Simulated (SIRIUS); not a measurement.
NbW: equation of state with PBE

The system is NbW.

```
Nb W
1.0
     2.80065    0.00000    0.00000
    -1.40033    2.42543    0.00000
     0.00000    0.00000    3.99328
Nb W
1 1
Direct
  0.33333 0.66667 0.00000
  0.66667 0.33333 0.50000
```

The cell was built by a generator and needn't be a form met in nature.

```json
{"Program": "SIRIUS 7.10.0", "Task": "equation of state", "Functional": "PBE", "Potentials or basis": "PseudoDojo 0.4.1 PBE standard (scalar relativistic)", "Cutoff": "1127 eV", "Density cutoff": "4507 eV", "k mesh": "11 × 11 × 7", "Occupations": "fermi-dirac, width 0.05 eV", "Spin": "no spin polarisation", "Libxc names": "[\"XC_GGA_X_PBE\", \"XC_GGA_C_PBE\"]", "Radial cutoff for the potentials' integrals": "6.5 bohr"}
```

| Item | Value |
| --- | --- |
| Equilibrium volume | outside the volumes run |

Energy against volume, from the lowest point:
```
volume (Å³/atom)  energy (meV/atom)
          12.749             897.32
          13.020             702.05
          13.292             527.14
          13.563             370.91
          13.834             231.88
          14.105             108.66
          14.377               0.00
```

All runs of the series together: 7.7 min on 1 thread of Arm Neoverse V2 (shared host).

The run has no spin-orbit coupling, so splittings on W are missing.
